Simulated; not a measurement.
**How the functional changes ZrSi (CrB-type start)**

The compound was started in one structure type and brought to zero pressure at each level (plane-wave PAW code unnamed, Gaussian smearing of 0.05 eV, scalar-relativistic unless SOC, spin–orbit coupling, is named).

Whether the compound forms in this structure isn't claimed.

The cell at PBEsol (neighbours within 15 % of each site's shortest distance, so a longer bond may be listed from one end only): It takes space group Cmcm (No. 63, orthorhombic). The conventional cell has a = 3.735 Å, b = 9.878 Å, c = 3.739 Å, α = 90.00°, β = 90.00°, γ = 90.00°. Zr (site symmetry m2m) is surrounded by 7 Si at 2.72 to 2.90 Å. Around Si (site symmetry m2m) lie 2 Si at 2.44 Å and 5 Zr at 2.72 to 2.73 Å.

| level | cutoff (eV) | k-mesh | final group | a (Å) | b (Å) | c (Å) | V (Å³/atom) | gap (eV) | B0 (GPa) | E_f (eV/atom) |
| --- | --- | --- | --- | --- | --- | --- | --- | --- | --- | --- |
| PBEsol | 420 | 10×10×8 | Cmcm | 3.735 | 9.878 | 3.739 | 17.24 | metal | 152 | -1.03 |

Problem. What does PBE (420 eV, 10×10×10 mesh) give?

Solution. final group Cmcm, a (Å) 3.777, b (Å) 9.961, c (Å) 3.766, V (Å³/atom) 17.71, gap (eV) metal, B0 (GPa) 142, E_f (eV/atom) -0.94.

Volumes against PBE: PBEsol −2.6 %. PBEsol < PBE is the usual order of volumes: a stronger gradient correction lowers the energy of inhomogeneous, expanded densities and so lengthens the bonds (here 0.9 % in length from PBEsol to PBE, a third of the change in volume). Of these two, the larger cell is the softer: stretching the PBEsol crystal to the PBE volume along its own (Murnaghan) curve would take its modulus to B0 (V0/V)^B0′ = 152 × (17.24/17.71)^4.1 = 136 GPa, against 142 GPa found, so volume alone would soften it more than is found. The formation energy spans 0.09 eV/atom over the functionals (PBEsol lowest, PBE highest); the spread holds the functional's effect on the elements as well as on the compound.

The PAW datasets are PBE ones. E_f is the formation energy from the elements run alike, at 0 K, without zero-point energy; it is good to about 0.01 eV/atom as a calculation.

All runs used the PAW datasets of the set soft_2.

Wall-clock times with 4 atoms in the input, where recorded: PBEsol single point, 17 s on 4 threads; PBEsol fixed-volume relaxation (4 runs), 24 to 26 s each on 4 threads; PBE fixed-volume relaxation (7 runs), 54 to 66 s each on 2 threads; PBE single point, 85 s on 2 threads. They ran on Arm Neoverse N1 (where recorded). Launch command of the longest: `dft run input.yaml --threads 2 --pin off --max-ram 2662MiB --backend cpu --events-out ev --progress --plain --runs-dir out`. The times give a sense of scale, and aren't a controlled comparison. Some hosts were shared, so the times are rough. The program was a development build.
